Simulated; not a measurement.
CdSe in the rocksalt structure was put through the program (plane waves). It starts from the r2SCAN minimum.

Structure:
```cif
data_structure
_symmetry_space_group_name_H-M 'P 1'
_symmetry_Int_Tables_number 1
_cell_length_a 4.0205
_cell_length_b 4.0205
_cell_length_c 4.0205
_cell_angle_alpha 60.000
_cell_angle_beta 60.000
_cell_angle_gamma 60.000
_cell_volume 45.96
loop_
_atom_site_label
_atom_site_type_symbol
_atom_site_fract_x
_atom_site_fract_y
_atom_site_fract_z
_atom_site_occupancy
Cd1 Cd 0.00000 0.00000 0.00000 1
Se1 Se 0.50000 0.50000 0.50000 1
```

Abridged output:
```
Functional definition: HSE06
Crystal: 2 atoms, lattice volume = 45.955 Å³
Basis set: ecut = 420 eV, 893 PW (Γ)
Bands: 22, of which v1, the nominal top of the filled ones, is band 18 counted from 1 (17 counted from 0)
Symmetry: 48 space group operations
Space group: Fm-3m (ITA 225)
k-points: 16 of 216
Exchange kernel: α = 0.2500, screened, ω = 0.2079 Å⁻¹, Wigner–Seitz truncation, v(0) = 1046.6555 eV·Å³, q-mesh 6×6×6
preconditioner: auto → none  [insulator: Δε(μ)=0.327 eV  σ=0.020 eV  ℏωp=23.2 eV]
relax step 1: F+E_penalty+E_count = -13729.82242200 eV  P = +0.065 GPa  Ω = 45.955 Å³
relax step 2: F+E_penalty+E_count = -13729.82236614 eV  P = -0.052 GPa  Ω = 46.034 Å³
relax step 3: F+E_penalty+E_count = -13729.82239799 eV  P = +0.000 GPa  Ω = 45.999 Å³
relax step 4: F+E_penalty+E_count = -13729.82253449 eV  P = +0.001 GPa  Ω = 45.999 Å³  (SCF on a basis re-selected at this cell)
hybrid SCF converged: 2 outer / 7 inner (+0 warm-up)
Free energy (F): -13729.822534 eV
Fermi energy:    10.192956 eV
--- Per-component energies (eV) ---
  E_band       = -893.712303
  E_kinetic    = 623.851182
  E_local      = -5435.972009
  E_nonlocal   = -561.351189
  E_hartree    = 2616.217738
  E_xc         = -224.626082
  E_vxc        = -253.964873
  E_exx        = -156.589458
  E_paw        = -5899.543134
  E_vpaw       = -185.531490
  E_ewald      = -4690.136106
  E_core_change = -1.672985
  E_smearing   = -0.000002
--- Stress (GPa, compression-positive) ---
        0.001312       0.000000       0.000000
        0.000000       0.001312       0.000000
        0.000000       0.000000       0.001312
  P = ⅓ Tr σ = 0.0013 GPa (0.013 kbar)
--- Relaxed structure (3 steps of the walk, 3 accepted, 1 SCFs on fresh bases) ---
  F+E_penalty+E_count = -13729.82253449 eV
  cell:  # Å, volume = 45.9990 Å³
    - [0.000000, 2.843846, 2.843846]
    - [2.843846, 0.000000, 2.843846]
    - [2.843846, 2.843846, 0.000000]
  atoms:
    - { symbol: Cd, position: [0.000000, 0.000000, 0.000000] }
    - { symbol: Se, position: [0.500000, 0.500000, 0.500000] }
```

Q: Which of these blocks stood in the input: relax, gw, phonons, dielectric, magnetization (spin_orbit)?

A: relax. The relax steps with a changing cell volume need the relax block with cell.

Q: Which k mesh was typed?

A: 6×6×6, Γ-centred.

Q: How were the bands filled?

A: With smearing of width σ = 0.02 eV (Fermi-Dirac in this run).

Run as `dft run input.yaml --threads 2 --pin off --max-ram 2211MiB --backend cpu --events-out ev --progress --plain --runs-dir out`. Wall time 84 s on 2 threads of Arm Neoverse V1 (shared host), load about 0.5 per core; peak host memory 1.5 GiB.

The calculation is spin-unpolarised, and the structure need not be a phase that has been made.
